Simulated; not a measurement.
## What strain does to ZnO (zincblende)

ZnO in the zincblende structure, relaxed with r2SCAN in a plane-wave code. Space group F-43m (No. 216), cubic; conventional cell a = 4.553 Å, 11.80 Å³ an atom. Zn has 4 O at 1.97 Å; O has 4 Zn at 1.97 Å.

The axes x, y and z are those of this cell:
```xyz
2
Lattice="0.0000 2.2764 2.2764 2.2764 0.0000 2.2764 2.2764 2.2764 0.0000" Properties=species:S:1:pos:R:3 pbc="T T T"
Zn    0.0000    0.0000    0.0000
O     1.1382    1.1382    1.1382
```

Unstrained: The PBE gap is direct at Γ: 0.698 eV. r2SCAN gives a direct gap of 1.129 eV at Γ. The HSE06 gap is direct at Γ: 2.406 eV. Meshes: PBE 10×10×10, r2SCAN 10×10×10, HSE06 6×6×6. Strains are changes of length per length, and xy shears are angles. After each strain the atoms were relaxed again with r2SCAN within the symmetry that the strain leaves, so tilts or polar shifts that break it weren't tested; points keep the names that they have in the unstrained zone. The cell comes from a prototype generator: it can be a known phase or a hypothetical one. Spin polarisation is off.

Changes of the least gap in eV (an overlap counts as a negative gap):
```
                                                                   strain  volume change (%)  space group     PBE  r2SCAN   HSE06  energy rise, r2SCAN (meV/atom)
                                         isotropic +1.5 % on every length               +4.6        F-43m  -0.059  -0.065  -0.097                            10.7
             epitaxial +3.0 % in the xy plane, free normal strain -4.90 %               +0.9        I-4m2  -0.125  -0.120  -0.130                             6.0
epitaxial -2.0 % in the plane normal to [111], free normal strain +1.78 %               -2.3          R3m  -0.004  +0.000  +0.008                             7.4
                              xy shear, engineering strain (angle) -4.0 %                0.0         Imm2  -0.046  -0.043  -0.051                             4.0
```

Isotropic +1.5 % on every length. HSE06: the gap goes from 2.406 to 2.309 eV (-0.097 eV). Stress change with r2SCAN, compression positive: xx -6.08, yy -6.08, zz -6.08 GPa. For HSE06, dE_g/d ln V = -2.2 eV over this step.

Epitaxial +3.0 % in the xy plane, free normal strain -4.90 %. HSE06: the gap goes from 2.406 to 2.276 eV (-0.130 eV); with r2SCAN the top three valence levels at Γ, degenerate before, become 1+2 from the top over 186 meV. Stress change with r2SCAN, compression positive: xx -2.65, yy -2.65, zz +0.01 GPa.

Epitaxial -2.0 % in the plane normal to [111], free normal strain +1.78 %. HSE06: the gap goes from 2.406 to 2.414 eV (+0.008 eV); with r2SCAN the top three valence levels at Γ, degenerate before, become 2+1 from the top over 77 meV. Stress change with r2SCAN, compression positive: xx +3.39, yy +3.39, zz +3.39, xy -1.69, xz -1.69, yz -1.69 GPa.

Xy shear, engineering strain (angle) -4.0 %. HSE06: the gap goes from 2.406 to 2.355 eV (-0.051 eV); with r2SCAN the top three valence levels at Γ, degenerate before, become 1+1+1 from the top over 70 meV. Stress change with r2SCAN, compression positive: xx -0.07, yy -0.07, zz -0.13, xy +2.70 GPa.

The meshes of the hybrids are coarse, so their gaps aren't converged to the digits shown.

The splittings at Γ are without spin-orbit coupling, which regroups them where it is of like size or larger.

Wall time of the runs with 2 atoms in the input: PBE single point (5 runs), 1.2 to 3.4 s each; r2SCAN single point (5 runs), 2.5 to 7 s each; HSE06 single point (5 runs), 26 to 36 s each. They ran on 2 threads of Arm Neoverse V1. Launch command: `dft run input.yaml --threads 2 --pin off --max-ram 2211MiB --backend cpu --events-out ev --progress --plain --runs-dir out`. This isn't a like-for-like benchmark. The hosts were shared with other jobs. The program was a development build.
